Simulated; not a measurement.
# What a change of settings does to a run on CdO

The cell was built from the CsCl type and relaxed in the same program, and has space group Pm-3m; it needn't be a known or the stable phase.

First run: DFT, r2SCAN, all-electron LAPW, scalar-relativistic.

Command: `dft run input.yaml --threads 1 --pin off --max-ram 2048MiB --backend cpu --events-out ev --progress --plain --runs-dir out` The run took 26 s on 1 thread of Arm Neoverse V1, on a shared host, peak memory 0.51 GiB.

```yaml
crystal:
  lattice:
    - [2.9325338615, 0.0, 0.0]
    - [0.0, 2.9325338615, 0.0]
    - [0.0, 0.0, 2.9325338615]
  atoms:
    - { symbol: Cd, position: [0.0, 0.0, 0.0] }
    - { symbol: O, position: [0.5, 0.5, 0.5] }
kpoints:
  mp_grid: { grid: [13, 13, 13] }
  band_path:
    path:
      - [0.0, 0.0, 0.0]
      - [0.0, 0.5, 0.0]
      - [0.5, 0.5, 0.0]
      - [0.0, 0.0, 0.0]
      - [0.5, 0.5, 0.5]
      - [0.0, 0.5, 0.0]
      - [0.5, 0.5, 0.5]
      - [0.5, 0.5, 0.0]
    npoints: 5
scf:
  occupations: { method: fermi_dirac, width: 0.03 }
hamiltonian:
  xc: r2scan
  pseudopotentials: { kind: all_electron, lapw: { basis_error: 0.00025 } }
output:
  forces: true
  stress: true
  eigenvalues: true
```

Result: converged; pressure -6.21 GPa; no gap on the k mesh; 8 SCF iterations.

A second run of a changed input logged this at its end:

```
   |
22 | scf:
23 |   occupations: { method: fermi_dirac, width: 0.03 }
24 |   NELM: 0.3
   |   ^ unknown field `NELM`, expected one of max_iter, algorithm, n_extra_bands, self_checks, convergence, lower_state_search, omitted_lower_state_checks, lower_solution_reach, mixing, occupations, eigensolver, initial_density, exx
25 |   max_iter: 50
26 | hamiltonian:
   |
```

What was wrong with the input?

A keyword of another program, by this change (others could give a like log):
```diff
@@ -22,4 +22,6 @@
 scf:
   occupations: { method: fermi_dirac, width: 0.03 }
+  NELM: 0.3
+  max_iter: 50
 hamiltonian:
   xc: r2scan
```
